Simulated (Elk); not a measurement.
A metal with nuclear charge 29.35 (Cu–Zn)

The nuclei carry fractional charges, and the cell as many electrons: an alchemical model of alloying.

Elk 11.2.3 (with local patches), all-electron APW+lo, PBE, scalar-relativistic bands, R·Kmax = 7.5, lmax = 8, energies extrapolated to zero smearing, Fermi–Dirac smearing of 0.082 eV, spheres of 2.34 bohr, meshes bcc 18×18×18, fcc 17×17×17, hcp 16×16×9; all structures at 13.72 Å³/atom, hcp at c/a = 1.62. For eight real non-magnetic metals such differences agreed with a second LAPW code within 2 meV/atom on the same meshes, but the meshes themselves leave up to 10 meV/atom. N(EF) comes from the interpolated density of states. The volume was set, not relaxed.

```tsv
structure	E − E(bcc, no spin) (meV/atom)	N(EF), interpolated DOS (states/eV/atom)
bcc	0.0	?
fcc	-19.8	0.27
hcp	-18.9	?
```

What belongs in the row "hcp", column "N(EF), interpolated DOS (states/eV/atom)"?

0.28.

Fill in "N(EF), interpolated DOS (states/eV/atom)" for the row "bcc".

0.29.

Timing: 3 timed runs behind this needed 17 to 40 s of wall time each, on one thread of Arm Neoverse V1. Launch command: `OMP_NUM_THREADS=1 elk`. The hosts were shared, so the times are rough.
